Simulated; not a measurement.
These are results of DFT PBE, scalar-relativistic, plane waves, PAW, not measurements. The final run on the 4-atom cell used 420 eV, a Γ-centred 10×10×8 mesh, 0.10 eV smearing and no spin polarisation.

The zero of energy is the elements' standard structures at the same level; no fitted shifts are applied. The references include crystalline Hg.

**Question.** Suggest a trial structure for a tetragonal metal made of Cd, Hg and Te, with a formation energy near −0.32 eV/atom and a density near 6.46 g/cm³, in a cell of 4 atoms.

**Answer.** CdHgTe₂, space group P-4m2 (No. 115). Cd has 4 Te at 2.87 Å; around Hg lie 4 Te at 2.88 Å; Te has 2 Cd at 2.87 Å and 2 Hg at 2.88 Å.

```cif
data_structure
_symmetry_space_group_name_H-M 'P-4m2'
_symmetry_Int_Tables_number 115
_cell_length_a 4.6950
_cell_length_b 4.6950
_cell_length_c 6.6216
_cell_angle_alpha 90.000
_cell_angle_beta 90.000
_cell_angle_gamma 90.000
_cell_volume 145.96
loop_
_atom_site_label
_atom_site_type_symbol
_atom_site_symmetry_multiplicity
_atom_site_Wyckoff_symbol
_atom_site_fract_x
_atom_site_fract_y
_atom_site_fract_z
_atom_site_occupancy
Cd1 Cd 1 c 0.50000 0.50000 0.50000 1
Hg1 Hg 1 a 0.00000 0.00000 0.00000 1
Te1 Te 2 g 0.50000 0.00000 0.25165 1
```

* Volume per atom: 36.49 Å³
* Density: 6.46 g/cm³
* Energy over the elements: −0.32 eV/atom
* Gap on the 10×10×8 mesh of the 4-atom cell: 0 eV (the bands meet within 0.015 eV)

It was reached by relaxing an invented guess, and it needn't be the stable form of this composition. Other answers may fit too; this one was computed.

These runs have no spin–orbit coupling, which can matter for Hg and Te. The reference form of Te is held partly by dispersion forces, which this level lacks. A later test with randomly moved atoms came back to the same energy, though modes that don't fit the test's cell weren't probed.

Wall times with 4 atoms in the input, where recorded: PBE single point, 4 s; PBE cell relaxation, 58 s. They ran on one thread of Intel Xeon 6975P-C (Granite Rapids). Launch command: `dft run input.yaml --threads 1 --pin off --max-ram 3072MiB --backend cpu --events-out ev --progress --plain --runs-dir out`. The times give a sense of scale, and aren't a controlled comparison. The hosts were shared, so the times are rough. The program was a development build.
